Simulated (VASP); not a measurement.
# How thick must a slab of Co(0001) be?, part 3 of 8

Aim: follow surface energy, work function and relaxation of Co(0001) with the number of layers.

VASP 6.6.1; PBE, spin-polarised from a ferromagnetic start; plane waves and PAW (Co).

Still holding for the runs below: The magnetic state follows from one typed start and may not be the lowest.

So far. Step 3 (The bulk reference, job self-consistent run, k-mesh …): The run ends at a pressure of 0.34 GPa. Step 4 (Relaxing the slab, layers 4): The run ended after 10 ionic steps, 0.036 eV below its first step, once the forces on the free atoms met EDIFFG = -0.01.

### Step 5. The vacuum level, layers 4

A static run writes the electrostatic potential without exchange and correlation (LVHAR), which is flat in the vacuum and gives the level to count from. The dipole correction cancels the field that unlike faces would set up across the vacuum.

The input, INCAR:

```
SYSTEM = Co
PREC = Normal
ENCUT = 320
EDIFF = 1E-06
NELM = 120
ISMEAR = 1
SIGMA = 0.15
LREAL = .FALSE.
ALGO = Fast
GGA = PE
NBANDS = 31
ISPIN = 2
MAGMOM = 2 2 2 2
LASPH = .TRUE.
LMAXMIX = 4
LORBIT = 11
LWAVE = .FALSE.
LCHARG = .FALSE.
KPAR = 4
IDIPOL = 3
LDIPOL = .TRUE.
DIPOL = 0.5 0.5 0.5
LVHAR = .TRUE.
LVACPOTAV = .TRUE.
```

The input, POSCAR:

```
Co
1.0
    2.4880051216      0.0000000000      0.0000000000
    1.2440025608      2.1546756401      0.0000000000
    0.0000000000      0.0000000000     21.0369379561
Co
4
Direct
    0.6666666700      0.6666666700      0.3580633329
    0.0000000000      0.0000000000      0.4504996544
    0.6666666700      0.6666666700      0.5495003456
    0.0000000000      0.0000000000      0.6419366671
```

The input, KPOINTS:

```
Automatic mesh
0
Gamma
15 15 1
0 0 0
```

Potentials, in the order of the species: Co (PBE family, release 64).

Command:

```bash
$ mpirun -np 4 vasp_std
```

The log of the run:

```text
[... set-up lines as in an earlier step ...]
 entering main loop
       N       E                     dE             d eps       ncg     rms          rms(c)
DAV:   1     0.206560017319E+03    0.20656E+03   -0.12124E+04  3372   0.864E+02
DAV:   2    -0.188143778501E+02   -0.22537E+03   -0.20850E+03  3411   0.237E+02
DAV:   3    -0.304710725809E+02   -0.11657E+02   -0.11352E+02  3803   0.763E+01
DAV:   4    -0.306134746523E+02   -0.14240E+00   -0.14235E+00  3968   0.897E+00
DAV:   5    -0.306171209107E+02   -0.36463E-02   -0.36462E-02  4993   0.100E+00    0.202E+01
RMM:   6    -0.350569855999E+02   -0.44399E+01   -0.33898E+01  3773   0.537E+01    0.377E+01
RMM:   7    -0.337064964579E+02    0.13505E+01   -0.94059E+00  3832   0.241E+01    0.365E+01
RMM:   8    -0.258133714306E+02    0.78931E+01   -0.33783E+00  3646   0.172E+01    0.742E+00
RMM:   9    -0.260632030483E+02   -0.24983E+00   -0.41433E-01  3745   0.494E+00    0.382E+00
RMM:  10    -0.263237143334E+02   -0.26051E+00   -0.20136E-01  3795   0.312E+00    0.290E+00
RMM:  11    -0.263813982904E+02   -0.57684E-01   -0.56497E-02  3901   0.130E+00    0.134E+00
RMM:  12    -0.265359333166E+02   -0.15454E+00   -0.60069E-02  4075   0.119E+00    0.776E-01
RMM:  13    -0.265456362491E+02   -0.97029E-02   -0.10637E-02  4078   0.594E-01    0.431E-01
RMM:  14    -0.266600442908E+02   -0.11441E+00   -0.33954E-02  4276   0.702E-01    0.557E-01
RMM:  15    -0.267207761157E+02   -0.60732E-01   -0.99935E-03  4118   0.393E-01    0.243E-01
RMM:  16    -0.267559511280E+02   -0.35175E-01   -0.68140E-03  4187   0.259E-01    0.309E-01
RMM:  17    -0.267687125020E+02   -0.12761E-01   -0.40462E-03  4203   0.223E-01    0.936E-02
RMM:  18    -0.267751141320E+02   -0.64016E-02   -0.96550E-04  4194   0.108E-01    0.588E-02
RMM:  19    -0.267777753190E+02   -0.26612E-02   -0.28185E-04  4121   0.710E-02    0.351E-02
RMM:  20    -0.267816150439E+02   -0.38397E-02   -0.18496E-04  4238   0.527E-02    0.308E-02
RMM:  21    -0.267837827213E+02   -0.21677E-02   -0.10961E-04  4176   0.384E-02    0.108E-02
RMM:  22    -0.267843042913E+02   -0.52157E-03   -0.30656E-05  4072   0.201E-02    0.755E-03
RMM:  23    -0.267845464393E+02   -0.24215E-03   -0.13968E-05  3566   0.131E-02    0.479E-03
RMM:  24    -0.267847813516E+02   -0.23491E-03   -0.18962E-05  3544   0.125E-02    0.274E-03
RMM:  25    -0.267848564909E+02   -0.75139E-04   -0.33458E-06  3192   0.665E-03    0.157E-03
RMM:  26    -0.267848932313E+02   -0.36740E-04   -0.10547E-06  2871   0.431E-03    0.132E-03
RMM:  27    -0.267849148456E+02   -0.21614E-04   -0.63609E-07  2862   0.436E-03    0.115E-03
RMM:  28    -0.267849191001E+02   -0.42545E-05   -0.17090E-07  2611   0.281E-03    0.860E-04
RMM:  29    -0.267849240316E+02   -0.49315E-05   -0.19058E-07  2718   0.289E-03    0.505E-04
RMM:  30    -0.267849248858E+02   -0.85423E-06   -0.88299E-08  2611   0.211E-03
 -----------------------------------------------------------------------------
|                                                                             |
|           W    W    AA    RRRRR   N    N  II  N    N   GGGG   !!!           |
|           W    W   A  A   R    R  NN   N  II  NN   N  G    G  !!!           |
|           W    W  A    A  R    R  N N  N  II  N N  N  G       !!!           |
|           W WW W  AAAAAA  RRRRR   N  N N  II  N  N N  G  GGG   !            |
|           WW  WW  A    A  R   R   N   NN  II  N   NN  G    G                |
|           W    W  A    A  R    R  N    N  II  N    N   GGGG   !!!           |
|                                                                             |
|     Did not find any points to average over, which means that no vacuum     |
|     field-free region was found. Please increase the size of  your cell     |
|     in the dimension of the dipole correction to obtain accurate            |
|     workfunction values.                                                    |
|                                                                             |
 -----------------------------------------------------------------------------

   1 F= -.26784925E+02 E0= -.26786190E+02  d E =0.379426E-02  mag=     6.8305
```

Run time: 23 s. Hardware: 4 MPI ranks of Intel Xeon Platinum 8488C (Sapphire Rapids), shared host; peak memory 0.76 GiB.

Parts of OUTCAR (step 5):

```text
   NELECT =      36.0000    total number of electrons

 dipolmoment           0.000000      0.000000      0.000000 electrons x Angstroem

 E-fermi :   1.0344

 spin component 1
 k-point     1 :       0.0000    0.0000    0.0000
  band No.  band energies     occupation
    ...
     20      -0.0052      1.00000
     21      -0.0052      1.00000
     22       0.0735      1.00000
     23       0.0735      1.00000
     24       0.2340      1.00000
     25       1.2381     -0.03318
     26       5.6735      0.00000
     27       5.7800      0.00000
     28       7.0496      0.00000
     29       7.9833      0.00000
    ...

 k-point     2 :       0.0667   -0.0000    0.0000
  band No.  band energies     occupation
    ...
     20      -0.3365      1.00000
     21      -0.1740      1.00000
     22      -0.0058      1.00000
     23       0.0864      1.00000
     24       0.7405      1.00910
     25       1.7572     -0.00000
     26       5.8217      0.00000
     27       5.9123      0.00000
     28       7.1964      0.00000
     29       8.0963      0.00000
    ...

  Total       -1.1420802     -1.1420802     -0.0319250      0.0000000      0.0000000     -0.0000000
  in kB      -16.2252531    -16.2252531     -0.4535513      0.0000000      0.0000000     -0.0000000
  external PRESSURE =     -10.9680192 kB  Pullay stress =       0.0000000 kB

 POSITION                                       TOTAL-FORCE (eV/Angst)
 -----------------------------------------------------------------------------------
      2.48801      1.43645      7.53256        -0.000000      0.000000      0.000258
      0.00000      0.00000      9.47713        -0.000000     -0.000000      0.000535
      2.48801      1.43645     11.55980        -0.000000     -0.000000     -0.000535
      0.00000      0.00000     13.50438         0.000000      0.000000     -0.000258
 -----------------------------------------------------------------------------------
    total drift:                                0.000001      0.000000     -0.000001

  FREE ENERGIE OF THE ION-ELECTRON SYSTEM (eV)
  ---------------------------------------------------
  free  energy   TOTEN  =       -26.7849248858 eV

  energy  without entropy=      -26.7887191440  energy(sigma->0) =      -26.78618964

 vacuum level on the upper side and lower side of the slab         5.967         5.967

[... 10 parts as in an earlier step ...]

[... 13 further parts left out ...]
```

This step gave:

* electronic cycles: 30
* dipole moment: 0, 0, 0 e·Å
* vacuum levels: 5.967, 5.967 eV
* work functions of the upper and lower face: 4.933, 4.933 eV

Zero at the Fermi level. Planar average of the electrostatic potential against height:

| height (Å) | planar average of the electrostatic potential (eV) |
| --- | --- |
| 0.0 | 4.94 |
| 0.5 | 4.94 |
| 1.0 | 4.94 |
| 1.5 | 4.94 |
| 2.0 | 4.94 |
| 2.5 | 4.94 |
| 3.0 | 4.94 |
| 3.5 | 4.94 |
| 4.0 | 4.93 |
| 4.5 | 4.91 |
| 5.0 | 4.86 |
| 5.5 | 4.66 |
| 6.0 | 3.94 |
| 6.5 | 1.41 |
| 7.0 | -7.96 |
| 7.5 | -22.0 |
| 8.0 | -10.4 |
| 8.5 | -1.60 |
| 9.0 | -10.2 |
| 9.5 | -22.2 |
| 10.0 | -8.49 |
| 10.5 | -0.448 |
| 11.0 | -7.25 |
| 11.5 | -22.1 |
| 12.0 | -11.6 |
| 12.5 | -1.57 |
| 13.0 | -9.16 |
| 13.5 | -22.1 |
| 14.0 | -9.27 |
| 14.5 | 1.06 |
| 15.0 | 3.84 |
| 15.5 | 4.63 |
| 16.0 | 4.85 |
| 16.5 | 4.91 |
| 17.0 | 4.93 |
| 17.5 | 4.94 |
| 18.0 | 4.94 |
| 18.5 | 4.94 |
| 19.0 | 4.94 |
| 19.5 | 4.94 |
| 20.0 | 4.94 |
| 20.5 | 4.94 |

The vacuum level lies 4.93 eV above the Fermi level at the upper face; both faces agree, as the slab has next to no dipole.

The program found no field-free point at its default tolerance, but its printed level agrees with the flat part of the planar average.

### Step 6. Relaxing the slab, layers 5

System of this step: Co(0001). The cell holds 5 atoms: 5 Co. Its edges and angles: a = 2.488 Å, b = 2.488 Å, c = 23.049 Å, α = 90.0°, β = 90.0°, γ = 60.0°. It derives from Co. 5 layers of hcp Co, cut at this functional's lattice. Vacuum lies along c.

The input, INCAR:

```
SYSTEM = Co
PREC = Normal
ENCUT = 320
EDIFF = 1E-06
NELM = 120
ISMEAR = 1
SIGMA = 0.15
LREAL = .FALSE.
ALGO = Fast
GGA = PE
NBANDS = 37
ISPIN = 2
MAGMOM = 2 2 2 2 2
LASPH = .TRUE.
LMAXMIX = 4
LORBIT = 11
LWAVE = .FALSE.
LCHARG = .FALSE.
KPAR = 4
IBRION = 2
NSW = 50
ISIF = 2
EDIFFG = -0.01
POTIM = 0.4
MAXMIX = 40
```

The input, POSCAR:

```
Co
1.0
    2.4880051216      0.0000000000      0.0000000000
    1.2440025608      2.1546756401      0.0000000000
    0.0000000000      0.0000000000     23.0492506082
Co
5
Direct
    0.0000000000      0.0000000000      0.3253901900
    0.6666666700      0.6666666700      0.4126950900
    0.0000000000      0.0000000000      0.5000000000
    0.6666666700      0.6666666700      0.5873049100
    0.0000000000      0.0000000000      0.6746098100
```

KPOINTS is that of step 5.

Command:

```bash
$ mpirun -np 4 vasp_std
```

The log of the run:

```text
[banner, memory and clock lines left out]
running    4 mpi-ranks, on    1 nodes
[...]
LDA part: xc-table for (Slater+PW92), standard interpolation
 POSCAR, INCAR and KPOINTS ok, starting setup
[...]
entering main loop
       N       E                     dE             d eps       ncg     rms          rms(c)
DAV:   1     0.271427271127E+03    0.27143E+03   -0.14954E+04  4012   0.934E+02
DAV:   2    -0.208661198445E+02   -0.29229E+03   -0.27056E+03  4026   0.255E+02
DAV:   3    -0.384972410719E+02   -0.17631E+02   -0.16871E+02  4353   0.879E+01
DAV:   4    -0.387302067646E+02   -0.23297E+00   -0.23280E+00  4516   0.111E+01
[...]
RMM:  35    -0.337881518696E+02   -0.41753E-05   -0.11872E-07  2366   0.200E-03    0.689E-04
RMM:  36    -0.337881532419E+02   -0.13723E-05   -0.37874E-08  2005   0.132E-03    0.477E-04
RMM:  37    -0.337881541509E+02   -0.90897E-06   -0.28961E-08  1895   0.123E-03
   1 F= -.33788154E+02 E0= -.33787010E+02  d E =-.337882E+02  mag=     8.4366
[... from here on, the cycles between the ionic steps are left out ...]
   2 F= -.33802490E+02 E0= -.33801469E+02  d E =-.143356E-01  mag=     8.4295
   3 F= -.33807142E+02 E0= -.33806186E+02  d E =-.189880E-01  mag=     8.4218
   4 F= -.33807143E+02 E0= -.33806188E+02  d E =-.189890E-01  mag=     8.4214
   5 F= -.33807242E+02 E0= -.33806289E+02  d E =-.986570E-04  mag=     8.4205
   6 F= -.33807467E+02 E0= -.33806523E+02  d E =-.324380E-03  mag=     8.4180
   7 F= -.33807606E+02 E0= -.33806678E+02  d E =-.462796E-03  mag=     8.4131
   8 F= -.33807612E+02 E0= -.33806680E+02  d E =-.468612E-03  mag=     8.4141
   9 F= -.33807612E+02 E0= -.33806681E+02  d E =-.468557E-03  mag=     8.4137
  10 F= -.33807612E+02 E0= -.33806681E+02  d E =-.468893E-03  mag=     8.4139
  11 F= -.33807615E+02 E0= -.33806680E+02  d E =-.310376E-05  mag=     8.4145
 trial-energy change:   -0.000003  1 .order   -0.000005   -0.000052    0.000043
 step:   1.7052(harm=  1.7052)  dis= 0.00085  next Energy=   -33.807626 (dE=-0.144E-04)
 reached required accuracy - stopping structural energy minimisation
```

Elapsed: 1.8 min, on 4 MPI ranks; peak memory 0.82 GiB.

Parts of OUTCAR (step 6):

```text
  Total       -1.1068204     -1.1068204     -0.0324955     -0.0000000      0.0000000      0.0000000
  in kB      -14.3515156    -14.3515156     -0.4213510     -0.0000000      0.0000000      0.0000000
  external PRESSURE =      -9.7081274 kB  Pullay stress =       0.0000000 kB

 POSITION                                       TOTAL-FORCE (eV/Angst)
 -----------------------------------------------------------------------------------
      0.00000      0.00000      7.53391         0.000000      0.000000      0.006959
      2.48801      1.43645      9.49180        -0.000000     -0.000000     -0.009940
      0.00000      0.00000     11.52463         0.000000      0.000000      0.000000
      2.48801      1.43645     13.55745        -0.000000     -0.000000      0.009940
      0.00000      0.00000     15.51534        -0.000000      0.000000     -0.006959
 -----------------------------------------------------------------------------------
    total drift:                                0.000001      0.000001      0.000003

  FREE ENERGIE OF THE ION-ELECTRON SYSTEM (eV)
  ---------------------------------------------------
  free  energy   TOTEN  =       -33.8076151085 eV

  energy  without entropy=      -33.8048100874  energy(sigma->0) =      -33.80668010

 magnetization (x)
# of ion       s       p       d       tot
------------------------------------------
    1       -0.009  -0.036   1.794   1.750
    2       -0.015  -0.053   1.743   1.675
    3       -0.013  -0.052   1.702   1.637
    4       -0.015  -0.053   1.743   1.675
    5       -0.009  -0.036   1.794   1.750
--------------------------------------------------
tot         -0.060  -0.230   8.776   8.485

[... 1 part as in an earlier step ...]

[... 3 further parts left out ...]
[key lines of the parts left out:]
E-fermi :   1.8320
```

Step by step:

| step | energy less that of the first step (eV) | largest force (eV/Å) |
| --- | --- | --- |
| 1 | 0.0000 | 0.3899 |
| 2 | -0.0143 | 0.1866 |
| 3 | -0.0190 | 0.0283 |
| 4 | -0.0190 | 0.0288 |
| 5 | -0.0191 | 0.0254 |
| 6 | -0.0193 | 0.0203 |
| 7 | -0.0195 | 0.0124 |
| 8 | -0.0195 | 0.0134 |
| 9 | -0.0195 | 0.0124 |
| 10 | -0.0195 | 0.0133 |
| 11 | -0.0195 | 0.0099 |

The atoms that moved most (Å):

| atom | dx | dy | dz | length |
| --- | --- | --- | --- | --- |
| Co1 | 0.000 | 0.000 | 0.034 | 0.034 |
| Co5 | 0.000 | 0.000 | -0.034 | 0.034 |
| Co4 | 0.000 | 0.000 | 0.021 | 0.021 |
| Co2 | 0.000 | 0.000 | -0.021 | 0.021 |

Final coordinates:

```cif
data_structure
_symmetry_space_group_name_H-M 'P 1'
_symmetry_Int_Tables_number 1
_cell_length_a 2.4880
_cell_length_b 2.4880
_cell_length_c 23.0493
_cell_angle_alpha 90.000
_cell_angle_beta 90.000
_cell_angle_gamma 60.000
_cell_volume 123.56
loop_
_atom_site_label
_atom_site_type_symbol
_atom_site_fract_x
_atom_site_fract_y
_atom_site_fract_z
_atom_site_occupancy
Co1 Co 0.00000 0.00000 0.32686 1
Co2 Co 0.66667 0.66667 0.41181 1
Co3 Co 0.00000 0.00000 0.50000 1
Co4 Co 0.66667 0.66667 0.58819 1
Co5 Co 0.00000 0.00000 0.67314 1
```

Spin moment in the PAW sphere by atom:

| atom | spin moment in the PAW sphere (μB) |
| --- | --- |
| Co1 | 1.75 |
| Co2 | 1.68 |
| Co3 | 1.64 |
| Co4 | 1.68 |
| Co5 | 1.75 |

The run ended after 11 ionic steps, 0.019 eV below its first step, once the forces on the free atoms met EDIFFG = -0.01.

### Step 7. The vacuum level, layers 5

Changes to INCAR since step 6:

```diff
@@ -19,7 +19,6 @@
 KPAR = 4
-IBRION = 2
-NSW = 50
-ISIF = 2
-EDIFFG = -0.01
-POTIM = 0.4
-MAXMIX = 40
+IDIPOL = 3
+LDIPOL = .TRUE.
+DIPOL = 0.5 0.5 0.5
+LVHAR = .TRUE.
+LVACPOTAV = .TRUE.
```

The input, POSCAR:

```
Co
1.0
    2.4880051216      0.0000000000      0.0000000000
    1.2440025608      2.1546756401      0.0000000000
    0.0000000000      0.0000000000     23.0492506082
Co
5
Direct
    0.0000000000      0.0000000000      0.3268614191
    0.6666666700      0.6666666700      0.4118050915
    0.0000000000      0.0000000000      0.5000000000
    0.6666666700      0.6666666700      0.5881949085
    0.0000000000      0.0000000000      0.6731385809
```

KPOINTS is that of step 6.

Command:

```bash
$ mpirun -np 4 vasp_std
```

The log of the run:

```text
[... set-up lines as in an earlier step ...]
 entering main loop
       N       E                     dE             d eps       ncg     rms          rms(c)
DAV:   1     0.272344157288E+03    0.27234E+03   -0.14967E+04  4012   0.935E+02
DAV:   2    -0.206854728398E+02   -0.29303E+03   -0.27132E+03  4041   0.255E+02
DAV:   3    -0.384519153088E+02   -0.17766E+02   -0.17037E+02  4337   0.882E+01
DAV:   4    -0.386867094197E+02   -0.23479E+00   -0.23463E+00  4549   0.112E+01
[...]
RMM:  35    -0.338076145154E+02   -0.38991E-05   -0.17601E-07  2949   0.207E-03    0.719E-04
RMM:  36    -0.338076156136E+02   -0.10983E-05   -0.66076E-08  2620   0.167E-03    0.447E-04
RMM:  37    -0.338076160662E+02   -0.45252E-06   -0.31183E-08  2388   0.127E-03
 [... a notice as in an earlier step ...]

   1 F= -.33807616E+02 E0= -.33806681E+02  d E =-.280639E-02  mag=     8.4146
```

The job ended after 37 s (4 MPI ranks; peak memory 0.83 GiB; 2.4 min of CPU time).

Parts of OUTCAR (step 7):

```text
  Total       -1.1221771     -1.1221771     -0.0480630     -0.0000000      0.0000000     -0.0000000
  in kB      -14.5506363    -14.5506363     -0.6232063     -0.0000000      0.0000000     -0.0000000
  external PRESSURE =      -9.9081596 kB  Pullay stress =       0.0000000 kB

 POSITION                                       TOTAL-FORCE (eV/Angst)
 -----------------------------------------------------------------------------------
      0.00000      0.00000      7.53391        -0.000000      0.000000      0.006242
      2.48801      1.43645      9.49180         0.000000      0.000000     -0.009580
      0.00000      0.00000     11.52463        -0.000000     -0.000000      0.000000
      2.48801      1.43645     13.55745         0.000000     -0.000000      0.009580
      0.00000      0.00000     15.51534        -0.000000      0.000000     -0.006242
 -----------------------------------------------------------------------------------
    total drift:                                0.000001      0.000001      0.000003

  FREE ENERGIE OF THE ION-ELECTRON SYSTEM (eV)
  ---------------------------------------------------
  free  energy   TOTEN  =       -33.8076160662 eV

  energy  without entropy=      -33.8048096746  energy(sigma->0) =      -33.80668060

 magnetization (x)
# of ion       s       p       d       tot
------------------------------------------
    1       -0.009  -0.036   1.794   1.750
    2       -0.015  -0.053   1.743   1.675
    3       -0.014  -0.052   1.702   1.637
    4       -0.015  -0.053   1.743   1.675
    5       -0.009  -0.036   1.794   1.750
--------------------------------------------------
tot         -0.060  -0.230   8.776   8.485

[... 2 parts as in an earlier step ...]

[... 1 further part left out ...]
[key lines of the parts left out:]
E-fermi :   1.8318
```

The vacuum level lies 4.94 eV above the Fermi level at the upper face; both faces agree, as the slab has next to no dipole.

The program found no field-free point at its default tolerance, but its printed level agrees with the flat part of the planar average.

(Continued in part 4 of 8.)

[Lines on the potential files, build, host, timing and source positions are cut from VASP's logs without a mark.]

[Logs are printed without paths, hosts, clocks, repeated set-up lines and the standing remarks that a program may print on its own settings, such as how far it seeks lower states.]

[Hosts, paths, dates, database ids (printed as entryN), source tags and the programs' standing remarks are cut or masked in the printed files.]

[Runs that stopped without an error message from VASP are left out.]

[In band tables of VASP the shares of atoms and orbitals are scaled to a sum of 1 inside the atoms' spheres.]
